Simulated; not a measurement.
This MgHgBr3 structure is the end of a relaxation. The cell was found from a structure generator's guess, not taken from experiment.

Level of theory: DFT PBE, scalar-relativistic, plane waves, PAW. Cutoff 420 eV, Γ-centred mesh, Gaussian smearing, no spin polarisation.

```
CELL_PARAMETERS angstrom
7.66716 0.00000 0.00000
-3.83358 6.63996 0.00000
0.00000 0.00000 5.42301
ATOMIC_POSITIONS crystal
Mg 0.00000 0.00000 0.50000
Hg 0.00000 0.00000 0.00000
Br 0.33649 0.00000 0.00000
Br 0.00000 0.33649 0.00000
Br 0.66351 0.66351 0.00000
```

Formation energies are uncorrected and refer to the elements' standard structures at the same level. The references include crystalline Br and crystalline Hg.

**Question.** Find its symmetry and describe it.

**Answer.** P-62m (No. 189). Conventional cell: a = 7.667 Å, c = 5.423 Å. Around Mg lie 2 Hg at 2.71 Å; Hg has 3 Br at 2.58 Å and 2 Mg at 2.71 Å; around Br lies 1 Hg at 2.58 Å.

**Question.** What is its formation energy per atom?

**Answer.** −0.16 eV/atom.

**Question.** Is it a metal?

**Answer.** Yes, bands cross the Fermi level on the 6×6×8 mesh.

The last run used a 6×6×8 mesh (in the run's order of axes) for its 5-atom cell and Gaussian smearing of 0.10 eV. Weakly bound directions are ill-defined at this level, which has no dispersion term. Spin–orbit coupling, which can matter for Hg, is left out. An odd number of electrons in the primitive cell allows no gap without spin; a larger cell or a magnetic state could open one. The reference form of Br is held partly by dispersion forces, which this level lacks. Symmetry constrained the relaxation, so the result can be a saddle point. Another cell of MgHgBr3 relaxed alike, in Pm-3m, lies 0.58 eV/atom lower, so this cell isn't the stable form at this level.

Wall time of the runs with 5 atoms in the input, where recorded: PBE single point, 8.1 s; PBE cell relaxation (4 runs), 32 s to 2.6 min each. They ran on one thread of Arm Neoverse V2. Launch command: `dft run input.yaml --threads 1 --pin off --max-ram 2560MiB --backend cpu --events-out ev --progress --plain --runs-dir out`. The times give a sense of scale, and aren't a controlled comparison. The hosts were shared, so the times are rough. The program was a development build.
